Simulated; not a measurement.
Theory: DFT PBE, scalar-relativistic, plane waves, PAW. All cells share a 420 eV cutoff and Γ-centred k meshes spaced at most about 0.3 Å⁻¹ (about 0.25 or finer for metals, 2π included). No spin polarisation.

Temperature and zero-point effects are left out.

Two forms of AlB2Sb3 were relaxed alike.

1.

```cif
data_structure
_symmetry_space_group_name_H-M 'P3m1'
_symmetry_Int_Tables_number 156
_cell_length_a 3.9228
_cell_length_b 3.9228
_cell_length_c 9.8996
_cell_angle_alpha 90.000
_cell_angle_beta 90.000
_cell_angle_gamma 120.000
_cell_volume 131.93
loop_
_atom_site_label
_atom_site_type_symbol
_atom_site_symmetry_multiplicity
_atom_site_Wyckoff_symbol
_atom_site_fract_x
_atom_site_fract_y
_atom_site_fract_z
_atom_site_occupancy
Al1 Al 1 a 0.00000 0.00000 0.00421 1
B1 B 1 c 0.66667 0.33333 0.35012 1
B2 B 1 b 0.33333 0.66667 0.65293 1
Sb1 Sb 1 c 0.66667 0.33333 0.58140 1
Sb2 Sb 1 a 0.00000 0.00000 0.27636 1
Sb3 Sb 1 b 0.33333 0.66667 0.88497 1
```

2.

```cif
data_structure
_symmetry_space_group_name_H-M 'Imm2'
_symmetry_Int_Tables_number 44
_cell_length_a 3.9116
_cell_length_b 11.8640
_cell_length_c 5.6548
_cell_angle_alpha 90.000
_cell_angle_beta 90.000
_cell_angle_gamma 90.000
_cell_volume 262.42
loop_
_atom_site_label
_atom_site_type_symbol
_atom_site_symmetry_multiplicity
_atom_site_Wyckoff_symbol
_atom_site_fract_x
_atom_site_fract_y
_atom_site_fract_z
_atom_site_occupancy
Al1 Al 2 a 0.00000 0.00000 0.00181 1
B1 B 4 d 0.00000 0.32846 0.00188 1
Sb1 Sb 4 d 0.00000 0.18406 0.27411 1
Sb2 Sb 2 b 0.50000 0.00000 0.69620 1
```

Task: Which would you expect to be lower, and how large is the difference?

Result: Cell 2 is lower, by 52 meV/atom. Cell 1 has Al and B ordered on zinc blende sites, space group P3m1 (No. 156), 22.0 Å³/atom and no gap on its mesh; cell 2 has Al and B ordered on zinc blende sites, space group Imm2 (No. 44), 21.9 Å³/atom and a gap of 0.26 eV. Even the lower one lies +0.31 eV/atom against the reference forms of the elements (uncorrected), so neither is stable at this level. In cell 1, Al is surrounded by 4 Sb at 2.55–2.69 Å; B on its first site is surrounded by 4 Sb at 2.29–2.38 Å; Sb on its first site has 4 B at 2.29–2.37 Å; 3 more sites not described. In cell 2, around Al lie 4 Sb at 2.61–2.67 Å; around B lie 4 Sb at 2.30–2.35 Å; Sb on a site of symmetry m has 3 B at 2.30–2.35 Å and 1 Al at 2.67 Å; 1 more site not described. Both come from invented guesses. The lowest form computed isn't among them: it has Al and B ordered on wurtzite sites, space group Cmc2_1 (No. 36), 21.7 Å³/atom and lies 24 meV/atom below the best shown.

Spin–orbit coupling, which can matter for Sb, is left out. Kohn–Sham gaps at this level usually fall short of measured ones. The missing spin–orbit coupling can work the other way here. Cells relaxed within their symmetry can be saddle points. Some candidate types were left out of the draw beforehand, so a known form may be missing.
